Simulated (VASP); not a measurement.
## BeSe (strained zincblende): a PBE single-point calculation in VASP

INCAR

```
GGA = PE
IBRION = -1
ISIF = 2
LASPH = .TRUE.
NELM = 120
LCHARG = .FALSE.
PREC = Accurate
NSW = 0
ENCUT = 520
LWAVE = .FALSE.
ISMEAR = -1
EDIFF = 1E-7
NBANDS = 11
SIGMA = 0.02
LREAL = .FALSE.
```

KPOINTS

```
KPOINTS created by Atomic Simulation Environment
0
Gamma
8 8 8
0 0 0
```

KPOINTS_OPT

```
special points
7
Reciprocal
0.0000000000 0.0000000000 0.0000000000 1
-0.5000000000 -0.5000000000 0.0000000000 1
-0.3750000000 -0.3750000000 0.2500000000 1
-0.3750000000 0.0000000000 0.3750000000 1
0.0000000000 0.0000000000 0.5000000000 1
-0.5000000000 -0.2500000000 0.2500000000 1
0.0000000000 0.5000000000 0.5000000000 1
```

POSCAR

```
Be Se
 1.0000000000000000
     0.0000000000000000    2.4777939595000000    2.6581000041000000
     2.4777939595000000    0.0000000000000000    2.6581000041000000
     2.4777939595000000    2.4777939595000000    0.0000000000000000
 Be  Se
   1   1
Cartesian
  0.0000000000000000  0.0000000000000000  0.0000000000000000
  1.2388969797500000  1.2388969797500000  1.3290500020500000
```

VASP ran with the recommended PBE PAW datasets (8 valence electrons in the cell).

Command

```
mpirun -np 1 vasp_std
```

OSZICAR

```
N       E                     dE             d eps       ncg     rms          rms(c)
DAV:   1     0.219397342921E+02    0.21940E+02   -0.37547E+03  1298   0.614E+02
DAV:   2    -0.770022893435E+01   -0.29640E+02   -0.28449E+02  1676   0.109E+02
DAV:   3    -0.893230548854E+01   -0.12321E+01   -0.12297E+01  1679   0.231E+01
DAV:   4    -0.893741657653E+01   -0.51111E-02   -0.51106E-02  1563   0.169E+00
DAV:   5    -0.893743150304E+01   -0.14927E-04   -0.14926E-04  1639   0.949E-02    0.358E+00
DAV:   6    -0.883332763882E+01    0.10410E+00   -0.56404E-02  1552   0.127E+00    0.222E+00
DAV:   7    -0.879368300625E+01    0.39645E-01   -0.10307E-01  1617   0.169E+00    0.265E-01
DAV:   8    -0.879490234298E+01   -0.12193E-02   -0.34002E-03  1448   0.357E-01    0.274E-02
DAV:   9    -0.879495558194E+01   -0.53239E-04   -0.38775E-05  1801   0.435E-02    0.222E-02
DAV:  10    -0.879497207585E+01   -0.16494E-04   -0.21484E-05  1457   0.290E-02    0.682E-03
DAV:  11    -0.879497221232E+01   -0.13647E-06   -0.33303E-07  1699   0.398E-03    0.978E-04
DAV:  12    -0.879497233691E+01   -0.12459E-06   -0.11000E-07  1517   0.212E-03    0.574E-04
DAV:  13    -0.879497232869E+01    0.82161E-08   -0.20483E-09   874   0.310E-04
   1 F= -.87949723E+01 E0= -.87949723E+01  d E =-.699297E-12
       N       E                     dE             ncg
DAV:   1     0.127581367735E+04   -0.18777E+04      154
DAV:   2     0.105693700692E+04   -0.21888E+03      197
DAV:   3     0.104797409273E+04   -0.89629E+01      212
DAV:   4     0.104794362880E+04   -0.30464E-01      184
DAV:   5     0.104794353239E+04   -0.96408E-04      214
DAV:   6     0.104794353207E+04   -0.32236E-06      181
DAV:   7     0.104794353206E+04   -0.21139E-08      222
```

From OUTCAR

```
k-points           NKPTS =     59   k-points in BZ     NKDIM =     59   number of bands    NBANDS=     11

   NELECT =       8.0000    total number of electrons

   dimension x,y,z NGX =    28 NGY =   28 NGZ =   28
   dimension x,y,z NGXF=    56 NGYF=   56 NGZF=   56

  energy-cutoff  :      520.00
  volume of cell :       32.64
      direct lattice vectors                 reciprocal lattice vectors
     0.000000000  2.477793960  2.658100004    -0.201792404  0.201792404  0.188104285
     2.477793960  0.000000000  2.658100004     0.201792404 -0.201792404  0.188104285
     2.477793960  2.477793960  0.000000000     0.201792404  0.201792404 -0.188104285

 k-points in reciprocal lattice and weights: KPOINTS created by Atomic Simulation Env
   0.00000000  0.00000000  0.00000000       0.002
   0.12500000  0.00000000  0.00000000       0.016
   0.25000000  0.00000000  0.00000000       0.016
   0.37500000  0.00000000  0.00000000       0.016
   0.50000000  0.00000000  0.00000000       0.008
   0.12500000  0.12500000  0.00000000       0.004
   0.25000000  0.12500000  0.00000000       0.016
   0.37500000  0.12500000  0.00000000       0.016
   ...

 E-fermi :   4.3661

 k-point     1 :       0.0000    0.0000    0.0000
  band No.  band energies     occupation
      1     -10.3059      2.00000
      2       3.4679      2.00000
      3       3.9186      2.00000
      4       3.9186      2.00000
      5       8.4146      0.00000
      6       8.7554      0.00000
      7       8.7554      0.00000
      8       8.8948      0.00000
      9      15.4312      0.00000
     10      16.0510      0.00000
     11      17.2429      0.00000

 k-point     2 :       0.1250    0.0000    0.0000
  band No.  band energies     occupation
      1     -10.1419      2.00000
      2       2.3848      2.00000
      3       3.3768      2.00000
      4       3.7317      2.00000
      5       8.4371      0.00000
      6       9.1307      0.00000
      7       9.2017      0.00000
      8      10.1481      0.00000
      9      14.7230      0.00000
     10      16.0557      0.00000
     11      16.1860      0.00000

 k-point     3 :       0.2500    0.0000    0.0000
  band No.  band energies     occupation
      1      -9.6931      2.00000
      2       0.2239      2.00000
      3       2.8450      2.00000
      4       3.3687      2.00000
      5       8.2611      0.00000
      6       9.7026      0.00000
      7       9.7988      0.00000
      8      12.3962      0.00000
      9      14.7978      0.00000
     10      15.3875      0.00000
     11      16.1606      0.00000

 k-point     4 :       0.3750    0.0000    0.0000
  band No.  band energies     occupation
      1      -9.1323      2.00000
      2      -1.5147      2.00000
      3       2.4367      2.00000
      4       3.0843      2.00000
      5       8.0781      0.00000
      6       9.7705      0.00000
      7      10.0469      0.00000
      8      13.7479      0.00000
      9      16.0306      0.00000
     10      16.3479      0.00000
     11      17.0911      0.00000

 k-point     5 :       0.5000    0.0000    0.0000
  band No.  band energies     occupation
      1      -8.8463      2.00000
      2      -2.2085      2.00000
      3       2.2884      2.00000
      4       2.9823      2.00000
      5       7.9997      0.00000
      6       9.7309      0.00000
      7      10.0318      0.00000
      8      13.9294      0.00000
      9      17.3445      0.00000
     10      17.9875      0.00000
     11      18.7377      0.00000

 k-point     6 :       0.1250    0.1250    0.0000
  band No.  band energies     occupation
      1     -10.1099      2.00000
      2       2.3678      2.00000
      3       3.3181      2.00000
      4       3.3181      2.00000
      5       8.3778      0.00000
      6       9.7489      0.00000
      7       9.7489      0.00000
      8       9.7770      0.00000
      9      13.1868      0.00000
     10      16.5643      0.00000
     11      17.5599      0.00000

 k-point     7 :       0.2500    0.1250    0.0000
  band No.  band energies     occupation
      1      -9.7743      2.00000
      2       0.8588      2.00000
      3       2.7065      2.00000
      4       2.8674      2.00000
      5       8.5992      0.00000
      6       9.6876      0.00000
      7      10.6349      0.00000
      8      11.0794      0.00000
      9      13.5517      0.00000
     10      17.0166      0.00000
     11      17.0392      0.00000

 k-point     8 :       0.3750    0.1250    0.0000
  band No.  band energies     occupation
      1      -9.2458      2.00000
      2      -0.8728      2.00000
      3       2.0122      2.00000
      4       2.6239      2.00000
      5       8.8781      0.00000
      6       9.5079      0.00000
      7      10.9999      0.00000
      8      12.3518      0.00000
      9      15.7020      0.00000
     10      16.8011      0.00000
     11      17.3947      0.00000

 k-point     9 :       0.5000    0.1250    0.0000
  band No.  band energies     occupation
      1      -8.8155      2.00000
      2      -1.9382      2.00000
      3       1.5263      2.00000
      4       2.6609      2.00000
      5       8.9745      0.00000
      6       9.4136      0.00000
      7      10.7690      0.00000
      8      14.0159      0.00000
      9      16.2727      0.00000
     10      18.0738      0.00000
     11      18.0969      0.00000

 k-point    10 :      -0.3750    0.1250    0.0000
  band No.  band energies     occupation
      1      -8.8729      2.00000
      2      -1.7855      2.00000
      3       1.3801      2.00000
      4       2.9522      2.00000
      5       9.0002      0.00000
      6       9.7162      0.00000
      7      10.4274      0.00000
      8      13.6472      0.00000
      9      15.8437      0.00000
     10      16.3622      0.00000
     11      18.9495      0.00000

 k-point    11 :      -0.2500    0.1250    0.0000
  band No.  band energies     occupation
      1      -9.3564      2.00000
      2      -0.4894      2.00000
      3       1.6219      2.00000
      4       3.3910      2.00000
      5       8.9886      0.00000
      6       9.9597      0.00000
      7      10.1219      0.00000
      8      12.1414      0.00000
      9      14.4438      0.00000
     10      16.3376      0.00000
     11      18.0981      0.00000

 k-point    12 :      -0.1250    0.1250    0.0000
  band No.  band energies     occupation
      1      -9.8621      2.00000
      2       1.2654      2.00000
      3       2.3150      2.00000
      4       3.7547      2.00000
      5       8.7446      0.00000
      6       9.2994      0.00000
      7       9.7774      0.00000
      8      11.2153      0.00000
      9      14.6478      0.00000
     10      15.6000      0.00000
     11      17.0973      0.00000

 k-point    13 :       0.2500    0.2500    0.0000
  band No.  band energies     occupation
      1      -9.5733      2.00000
      2       0.4681      2.00000
      3       2.3204      2.00000
      4       2.3204      2.00000
      5       7.7224      0.00000
      6       9.7300      0.00000
      7      11.8753      0.00000
      8      11.8753      0.00000
      9      13.6516      0.00000
     10      17.9022      0.00000
     11      18.4507      0.00000

 k-point    14 :       0.3750    0.2500    0.0000
  band No.  band energies     occupation
      1      -9.1572      2.00000
      2      -0.5696      2.00000
      3       1.4924      2.00000
      4       2.0105      2.00000
      5       7.8698      0.00000
      6       9.8166      0.00000
      7      12.0560      0.00000
      8      12.6927      0.00000
      9      15.8994      0.00000
     10      18.0695      0.00000
     11      18.7778      0.00000

 k-point    15 :       0.5000    0.2500    0.0000
  band No.  band energies     occupation
      1      -8.7257      2.00000
      2      -1.3784      2.00000
      3       0.4617      2.00000
      4       2.0328      2.00000
      5       8.2094      0.00000
      6      11.5557      0.00000
      7      11.8108      0.00000
      8      12.5736      0.00000
      9      16.3910      0.00000
     10      18.4917      0.00000
     11      18.5820      0.00000

 k-point    16 :      -0.3750    0.2500    0.0000
  band No.  band energies     occupation
      1      -8.6004      2.00000
      2      -1.5118      2.00000
      3      -0.0859      2.00000
      4       2.3752      2.00000
      5       8.6864      0.00000
      6      11.5257      0.00000
      7      11.9437      0.00000
      8      13.7687      0.00000
      9      14.5832      0.00000
     10      15.9830      0.00000
     11      19.4737      0.00000

 ...

  Total        1.5375792      1.5375792      0.2154085      0.0000000     -0.0000000      0.0000000
  in kB       75.4773056     75.4773056     10.5740569      0.0000000     -0.0000000      0.0000000
  external PRESSURE =      53.8428894 kB  Pullay stress =       0.0000000 kB

 POSITION                                       TOTAL-FORCE (eV/Angst)
 -----------------------------------------------------------------------------------
      0.00000      0.00000      0.00000        -0.000000     -0.000000      0.000000
      1.23890      1.23890      1.32905         0.000000      0.000000     -0.000000
 -----------------------------------------------------------------------------------
    total drift:                                0.000000      0.000000      0.000000

  FREE ENERGIE OF THE ION-ELECTRON SYSTEM (eV)
  ---------------------------------------------------
  free  energy   TOTEN  =        -8.7949723287 eV

  energy  without entropy=       -8.7949723287  energy(sigma->0) =       -8.79497233
```

```json
{
 "gap between bands v and c": "2.22 eV",
 "least direct gap": "4.50 eV",
 "pressure": "5.4 GPa"
}
```

Band v is the last that the valence electrons fill when counted band by band, and c is the next.

The run took about 18 s on one core of a shared host (Intel Xeon Platinum 8488C) and held 0.16 GiB at most.
